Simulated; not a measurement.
# MoW: a closer look at a trial structure

This session takes a relaxed cell of MoW and sets out to repeat the electronic structure at other levels of theory.

Program: an electronic-structure code. Level of theory: DFT PBE, scalar-relativistic, plane waves, PAW, unless a step names another level. These are calculated values, not measurements.

1 further run of the same task is left out (it didn't finish). Runs told in other sessions of the task aren't counted.

**1. The system as given**

The structure is cubic, space group Pm-3m (No. 221). The conventional cell has a = 3.172 Å, b = 3.172 Å, c = 3.172 Å, α = 90.00°, β = 90.00°, γ = 90.00°. Mo (site symmetry m-3m) is surrounded by 8 W at 2.75 Å. W (site symmetry m-3m) has 8 Mo at 2.75 Å in its first shell of neighbours.

As a file:

```
Mo W
1.0
     3.17175    0.00000    0.00000
     0.00000    3.17175    0.00000
     0.00000    0.00000    3.17175
Mo W
1 1
Direct
  0.00000 0.00000 0.00000
  0.50000 0.50000 0.50000
```

The cell was relaxed beforehand at this level, from a generated guess; it needn't be the stable form of this composition. At a tolerance of 0.05 Å it has space group Pm-3m (No. 221); it has 15.95 Å³/atom, an uncorrected energy of -0.01 eV/atom over the elements and, on its mesh, gap none (metal).

**2. Level of theory: r2SCAN**

The input, input.yaml:

```yaml
crystal:
  lattice:
    - [3.1717494091, 0.0, 0.0]
    - [0.0, 3.1717494091, 0.0]
    - [0.0, 0.0, 3.1717494091]
  atoms:
    - { symbol: Mo, position: [0.0, 0.0, 0.0] }
    - { symbol: W, position: [0.5, 0.5, 0.5] }
basis:
  ecutwfc: 500
kpoints:
  mp_grid: { grid: [18, 18, 18] }
  band_path:
    path:
      - [[0.0, 0.0, 0.0], [0.0, 0.5, 0.0], [0.5, 0.5, 0.0], [0.0, 0.0, 0.0], [0.5, 0.5, 0.5], [0.0, 0.5, 0.0]]
      - [[0.5, 0.5, 0.5], [0.5, 0.5, 0.0]]
    npoints: 14
hamiltonian:
  xc: r2scan
scf:
  occupations: { method: gaussian, width: 0.1 }
  n_extra_bands: 6
output:
  forces: true
  stress: true
  eigenvalues: true
  populations: true
  dos: { projected: true, de: 0.02, nscf_kmesh: { grid: [22, 22, 22] } }
  bader: true
  write_density: true
  write_potential: true
  elf: true
  volumetric_format: npy
```

The run is started by

```console
> dft run input.yaml --threads 1 --pin off --max-ram 2560MiB --backend cpu --events-out ev --progress --plain --runs-dir out
```

Log:

```text
Warning: RAYON_NUM_THREADS=1 ignored (pool sized by the plan → 1); use --threads N
scf.n_extra_bands = 6 over 14 filled bands (N_el = 28.0): the run solves 20 bands
Engine: dft, x86_64-unknown-linux-gnu
Pseudopotentials: kind: paw
Pseudopotential: Mo, paw, valence charge 14, recommended cutoff 500 eV (meta_gga), Mo.paw
Pseudopotential: W, paw, valence charge 14, recommended cutoff 500 eV (meta_gga), W.paw
Functional definition: r2SCAN
  parameter k0 = 0.174
  parameter k1 = 0.065
  parameter a1 = 4.9479
  exchange = r2scan_x(k0 = k0, k1 = k1, a1 = a1)
  correlation = r2scan_c
Crystal: 2 atoms, lattice volume = 31.908 Å³
Basis set: ecut = 500 eV, 799 PW (Γ), exchange–correlation on 96×96×96 points (64 copies of the dense FFT grid, shifted against one another)
Bands: 20, of which v1, the nominal top of the filled ones, is band 14 counted from 1 (13 counted from 0)
Symmetry: 48 space group operations
Space group: Pm-3m (ITA 221), of the structure as read, at distance tolerance 3.2e-5 Å
k-points: 220 of 5832
Non-local potential: Mo, projectors of the file, l = 0: 3, l = 1: 2, l = 2: 2, l = 3: 1
Non-local potential: W, projectors of the file, l = 0: 3, l = 1: 2, l = 2: 2, l = 3: 1
PAW form: soft (Blöchl's): semilocal exchange-correlation on the pseudo side does not see the compensation charge
PAW frozen core: Mo, regenerated for the run's functional (the file was generated under x = pbe(κ = 0.804, μ = 0.2195149727645171), c = pbe(β = 0.06672455060314922))
PAW frozen core: W, regenerated for the run's functional (the file was generated under x = pbe(κ = 0.804, μ = 0.2195149727645171), c = pbe(β = 0.06672455060314922))
PAW one-centre angular grid: Mo, 590 points (default); XC on 160 Gauss nodes
PAW one-centre angular grid: W, 590 points (default); XC on 160 Gauss nodes
Initial density: superposition of atomic densities (neutral atoms: chi_scale 0, normalization atom), corrected by the library's trained network
Initial wavefunctions: pseudopotential atomic-orbital guess
Functional: x = r2scan, c = r2scan; τ floored in thin density (d = 2e-4 eV/Å³)
SCF iter   1: F=—  HF=-15364.897571 eV  |F-HF|=—  |Δ(HF+E_count)|=         —  Δρ=1.13e-2  dr2=5.68e-2  dr2_τ=7.71e-2  ethr=1.77e-3  ⟨swp⟩=5.1  Hψ=21233  notcnv=0
preconditioner: auto → none  [metal: Δε(μ)=0.005 eV  Ē_g=6.658 eV  σ=0.100 eV  W_gap=0.03  n_scr=6 (ndim 8)  ℏωp=22.8 eV  f_vac=0.000  D(μ)=1.08/eV (n_scr^D=6)  sad-step TF]
SCF iter   2: F=—  HF=-15364.910344 eV  |F-HF|=—  |Δ(HF+E_count)|=   1.28e-2  Δρ=6.12e-3  dr2=1.70e-2  dr2_τ=5.88e-3  ethr=2.03e-4  ⟨swp⟩=1.0  Hψ=6163  notcnv=0  defer=55
SCF iter   3: F=—  HF=-15364.909202 eV  |F-HF|=—  |Δ(HF+E_count)|=   1.14e-3  Δρ=3.20e-3  dr2=2.06e-3  dr2_τ=3.97e-4  ethr=6.07e-5  ⟨swp⟩=1.5  Hψ=4507  notcnv=0  defer=55
SCF iter   4: F=—  HF=-15364.909403 eV  |F-HF|=—  |Δ(HF+E_count)|=   2.01e-4  Δρ=7.33e-4  dr2=7.48e-5  dr2_τ=1.06e-5  ethr=7.34e-6  ⟨swp⟩=2.5  Hψ=5939  notcnv=0  defer=55
SCF iter   5: F=—  HF=-15364.909433 eV  |F-HF|=—  |Δ(HF+E_count)|=   2.97e-5  Δρ=1.51e-4  dr2=2.57e-6  dr2_τ=5.35e-7  ethr=2.67e-7  ⟨swp⟩=2.3  Hψ=6477  notcnv=0  defer=54
SCF iter   6: F=—  HF=-15364.909435 eV  |F-HF|=—  |Δ(HF+E_count)|=   2.47e-6  Δρ=2.79e-5  dr2=2.79e-7  dr2_τ=2.15e-8  ethr=9.18e-9  ⟨swp⟩=2.8  Hψ=7435  notcnv=0  defer=55
SCF iter   7: F=-15364.909435 eV  HF=-15364.909435 eV  |F-HF|=3.53e-10  |Δ(HF+E_count)|=   1.87e-8  Δρ=4.18e-6  dr2=3.10e-9  dr2_τ=4.82e-10  ethr=3.57e-10  ⟨swp⟩=11.7  Hψ=26740  notcnv=0
SCF 1 converged in 7 iterations: F = -15364.909435 eV  dr2 = 3.10e-9
NSCF: frozen V_eff on 86 k-points
NSCF: frozen V_eff on 364 k-points
SCF converged after 7 iterations
Free energy (F): -15364.909435 eV
Harris-Foulkes:  -15364.909435 eV  (|F-HF|=3.53e-10)
Internal energy: -15364.904051 eV  (E = F + TS)
E sigma→0 (E₀):  -15364.906743 eV
Entropy (-TS):   -0.005384 eV (-2.692 meV/atom)
Fermi energy:    21.408227 eV
--- Per-component energies (eV) ---
  E_band       = -172.549226
  E_kinetic    = 889.170322
  E_local      = -1399.157283  (includes V_loc(G=0)·N_el)
  E_nonlocal   = 143.001539
  E_hartree    = 478.537464
  E_xc         = -427.257433
  E_vxc        = -515.730515  (∫ρ·V_xc dr)
  E_paw        = -11810.075759  (= ΣΔE_a)
  E_vpaw       = -277.262738  (= ΣTr[D̂ρ^β])
  E_aug_tail   = -0.000034  (compensation charges beyond the density's cutoff)
  E_vtau       = 30.353259  (kinetic-family band-sum trace: ∫τ·v_τ [+ j·A + Jᵃ·Aᵃ] dr)
  E_ewald      = -3238.313715
  E_core_change = -0.809152  (= ΣΔE_core)
  E_smearing   = -0.005384  (= −TS)
  E_closure    = 0.000000  (closes the sum)
  Σ components = -15364.909435   (vs F -15364.909435, Δ=0.00e0)
--- Forces (eV/Å), atoms counted from 1 ---
  atom   1  Mo    -0.00000000     0.00000000    -0.00000000
  atom   2  W      0.00000000     0.00000000     0.00000000
  max |Σ_I F_I| component: 1.21e-29 eV/Å
--- Stress (GPa, compression-positive) ---
       -3.392711      -0.000000       0.000000
       -0.000000      -3.392711       0.000000
        0.000000       0.000000      -3.392711
  P = ⅓ Tr σ = -3.3927 GPa (-33.927 kbar)
--- Band table (eV; the first three rows and the last of 220) ---
  k-point 0: bands = ["-54.6077", "-41.4972", "-18.1583", "-18.1583", "-18.1583", "-14.6658", "-14.6658", "-14.6658", "12.5475", "15.7185", "15.7185", "20.0919", "20.0919", "20.0919", "23.6170", "23.6170", "26.0724", "26.0724", "26.0724", "30.3297"]
  k-point 1: bands = ["-54.6074", "-41.4967", "-18.1636", "-18.1560", "-18.1560", "-14.6766", "-14.6674", "-14.6674", "12.6220", "15.7579", "15.7795", "20.0846", "20.0846", "20.1248", "23.5085", "23.6533", "25.7946", "25.7946", "26.0054", "30.1067"]
  k-point 2: bands = ["-54.6065", "-41.4953", "-18.1789", "-18.1497", "-18.1497", "-14.7079", "-14.6724", "-14.6724", "12.8418", "15.8758", "15.9562", "20.0668", "20.0668", "20.2232", "23.1979", "23.7597", "25.1484", "25.1484", "25.8104", "29.5117"]
  k-point 219: bands = ["-54.5775", "-41.4362", "-18.2958", "-18.2958", "-18.2958", "-14.9641", "-14.9641", "-14.9641", "18.3912", "18.3912", "18.3912", "18.5720", "18.5720", "18.5720", "24.1278", "24.1278", "24.9732", "24.9732", "28.7080", "31.3760"]
--- Löwdin populations: 2 sites ---
  site symbol       q [e]
     0     Mo     14.0713
     1      W     13.6875
  spilling = 0.008615 (of n_electrons = 28.000000)
--- Bader charges: 2 sites ---
  site symbol  charge [e]  shift [e]
     0     Mo      0.0638     0.0000
     1      W     -0.0638     0.0000
  estimated error of the sums over rays = 7.0e-4 e
```

It took 2.1 min on 1 thread of Intel Xeon at 2.50GHz (Skylake/Cascade Lake), shared host; peak memory 0.52 GiB.

Site by site:

```tsv
atom	Löwdin electrons	Bader charge (e)	Bader volume (Å³)
Mo1	14.07	+0.06	15.2
W2	13.69	-0.06	16.7
```

The Löwdin counts miss 0.24 of the 28 electrons, which the atomic orbitals do not span, so they are no charges.

bands.tsv at the labelled points (eV, zero at the Fermi level; the bands nearest the Fermi level):

```
point  band 11  band 12  band 13  band 14  band 15  band 16  band 17  band 18
    Γ    -5.69    -1.32    -1.32    -1.32     2.21     2.21     4.66     4.66
    X    -2.72    -2.61    -0.74    -0.74    -0.43    -0.43     0.89     1.44
    M    -3.57    -3.57     1.02     1.02     2.07     2.19     2.58     3.40
    Γ    -5.69    -1.32    -1.32    -1.32     2.21     2.21     4.66     4.66
    R    -3.02    -2.84    -2.84    -2.84     2.72     2.72     3.56     3.56
    X    -2.72    -2.61    -0.74    -0.74    -0.43    -0.43     0.89     1.44
    R    -3.02    -2.84    -2.84    -2.84     2.72     2.72     3.56     3.56
    M    -3.57    -3.57     1.02     1.02     2.07     2.19     2.58     3.40
```

Counts of states by energy window (eV from the Fermi level), total and by projection:

| from | to | total | Mo 5s | Mo 4d | W 6s | W 5d |
| --- | --- | --- | --- | --- | --- | --- |
| -8 | -7 | 0.16 | 0.07 | 0.00 | 0.07 | 0.00 |
| -7 | -6 | 0.40 | 0.11 | 0.07 | 0.14 | 0.05 |
| -6 | -5 | 1.43 | 0.12 | 0.53 | 0.29 | 0.44 |
| -5 | -4 | 2.03 | 0.15 | 0.89 | 0.06 | 0.89 |
| -4 | -3 | 2.43 | 0.02 | 1.21 | 0.01 | 1.14 |
| -3 | -2 | 2.37 | 0.06 | 1.11 | 0.06 | 1.07 |
| -2 | -1 | 2.26 | 0.11 | 1.02 | 0.10 | 0.91 |
| -1 | 0 | 0.88 | 0.04 | 0.43 | 0.03 | 0.29 |
| 0 | 1 | 1.32 | 0.02 | 0.56 | 0.02 | 0.66 |
| 1 | 2 | 2.15 | 0.01 | 1.02 | 0.01 | 1.07 |
| 2 | 3 | 3.01 | 0.04 | 1.68 | 0.01 | 1.23 |

The solved bands begin to run out at 3.8 eV, so nothing above is shown.

A further 16 or so states lie below the table's range.

Density in a lattice plane of the grid's cell (edges 3.17 and 3.17 Å, at 0.000 of the third edge), which holds Mo.

Ten even steps from '0' (0.24 e/Å³) to '9' (6.47 e/Å³):
```
999864100000000000146899
998753100000000000135789
776532100000000000123567
443321000000000000012334
211100000000000000000111
000000000000000000000000
000000000000000000000000
000000000000000000000000
000000000000000000000000
000000000000000000000000
000000000000000000000000
000000000000000000000000
000000000000000000000000
000000000000000000000000
211100000000000000000111
443321000000000000012334
776532100000000000123567
998753100000000000135789
999864100000000000146899
999964210000000001246999
```
Columns run along the first of these edges and rows up along the second, over one cell in 24 and 20 even steps from the bottom left corner. Atoms in the plane (fractional): Mo at (0.00, 0.00).

ELF in the same plane.

Ten even steps from ' ' (0.13) to '@' (0.74):
```
==++##@@@@##==..    ..::==::..    ..==##@@@@##++
##%%@@@@@@##==..    ::--==--::    ..==##@@@@@@%%
@@@@@@@@%%**--......--==++==--......--**%%@@@@@@
%%%%%%##**==::..::--==++**++==--::..::==**##%%%%
++======--::..::--==++******++==--::..::--======
............::--==++++******++++==--::..........
      ....::--==++++++++++++++++++==--::....    
  ....::--====++++++++++++++++++++++====--::....
::::----==++******++++++==++++++******++==----::
--====++++********++++======++++********++++====
::::----==++******++++++==++++++******++==----::
  ....::--====++++++++++++++++++++++====--::....
      ....::--==++++++++++++++++++==--::....    
............::--==++++******++++==--::..........
++======--::..::--==++******++==--::..::--======
%%%%%%##**==::..::--==++**++==--::..::==**##%%%%
@@@@@@@@%%**--......--==++==--......--**%%@@@@@@
##%%@@@@@@##==..    ::--==--::    ..==##@@@@@@%%
==++##@@@@##==..    ..::==::..    ..==##@@@@##++
..--**%%@@##++..    ..::--::..    ..++##@@%%**--
```
Columns run along the first of these edges and rows up along the second, over one cell in 24 and 20 even steps from the bottom left corner. Atoms in the plane (fractional): Mo at (0.00, 0.00).

Both are smooth fields of the valence electrons: close to the nuclei they are not physical.

Outside the cores ELF peaks at 0.52 between the atoms, 1.8 Å from Mo.

**3. The same system, input altered**

The input, input.yaml:

```yaml
crystal:
  lattice:
    - [3.1717494091, 0.0, 0.0]
    - [0.0, 3.1717494091, 0.0]
    - [0.0, 0.0, 3.1717494091]
  atoms:
    - { symbol: Mo, position: [0.0, 0.0, 0.0] }
    - { symbol: W, position: [0.5, 0.5, 0.5] }
basis:
  ecutwfc: 500
kpoints:
  mp_grid: { grid: [1, 1, 1] }
hamiltonian:
  xc: r2scan
scf:
  occupations: { method: gaussian, width: 0.1 }
  max_iter: 75
output:
  forces: true
  eigenvalues: true
  stress: true
```

The run is started by

```console
> dft run input.yaml --threads 1 --pin off --max-ram 2560MiB --backend cpu --events-out ev --progress --plain --runs-dir out
```

Log, shortened:

```text
Warning: RAYON_NUM_THREADS=1 ignored (pool sized by the plan → 1); use --threads N
[...]
[... 4 set-up lines as earlier in the session ...]
[...]
Crystal: 2 atoms, lattice volume = 31.908 Å³
Basis set: ecut = 500 eV, 799 PW (Γ), exchange–correlation on 96×96×96 points (64 copies of the dense FFT grid, shifted against one another)
Bands: 18, of which v1, the nominal top of the filled ones, is band 14 counted from 1 (13 counted from 0)
[... 2 set-up lines as earlier in the session ...]
k-points: 1
[...]
SCF iter   1: F=—  HF=-15372.990309 eV  |F-HF|=—  |Δ(HF+E_count)|=         —  Δρ=5.10e-2  dr2=6.53e-1  dr2_τ=4.96e-2  ethr=1.77e-3  ⟨swp⟩=5.0  Hψ=77  notcnv=0
[...]
SCF iter   8: F=-15373.082544 eV  HF=-15373.082544 eV  |F-HF|=2.23e-9  |Δ(HF+E_count)|=   4.00e-8  Δρ=3.14e-6  dr2=3.41e-9  dr2_τ=2.06e-9  ethr=2.50e-10  ⟨swp⟩=2.0  Hψ=57  notcnv=0
[...]
SCF converged after 8 iterations
Free energy (F): -15373.082544 eV
[...]
E sigma→0 (E₀):  -15373.082544 eV
Fermi energy:    22.200049 eV
[...]
--- Forces (eV/Å), atoms counted from 1 ---
  atom   1  Mo    -0.00000000    -0.00000000    -0.00000000
  atom   2  W      0.00000000    -0.00000000    -0.00000000
[...]
--- Stress (GPa, compression-positive) ---
      -53.566582       0.000000       0.000000
        0.000000     -53.566582       0.000000
        0.000000       0.000000     -53.566582
  P = ⅓ Tr σ = -53.5666 GPa (-535.666 kbar)
--- Band table (eV) ---
  k-point 0: bands = ["-53.6716", "-40.5169", "-17.3600", "-17.3600", "-17.3600", "-13.8002", "-13.8002", "-13.8002", "12.8273", "15.9847", "15.9847", "20.4817", "20.4817", "20.4817", "23.9172", "23.9172", "26.6973", "26.6973"]
```

Wall time 6.5 s (1 thread of Intel Xeon at 2.50GHz (Skylake/Cascade Lake), shared host); peak memory 0.34 GiB.

**4. Can this result be trusted?**

This run ends as converged. It gives a pressure of -54 GPa, far from the sound run.

Look at the input: kpoints.mp_grid.grid is [1, 1, 1]. The zone is sampled at a single point, which suits only large cells or molecules.

To undo it: set kpoints.mp_grid.grid to [18, 18, 18].

```tsv
run	ending	energy change	pressure (GPa)	gap (eV)	force (eV/Å)	cycles	time
step 2	converged	0	-3.4	0.00	0.00	7	2.1 min
altered	converged	-4.09 eV/atom	-53.6	3.44	0.00	8	6.5 s
```

Changing the k-point mesh moves the energy by -4.09 eV/atom, and the pressure goes from -3.4 to -53.6 GPa and a gap of 3.44 eV opens on the mesh. The energy is not variational in the mesh, so the sign tells nothing. A gap read on a mesh depends on which points the mesh holds, and a coarse mesh shifts the density too.

(Continued in part 2 of 2.)
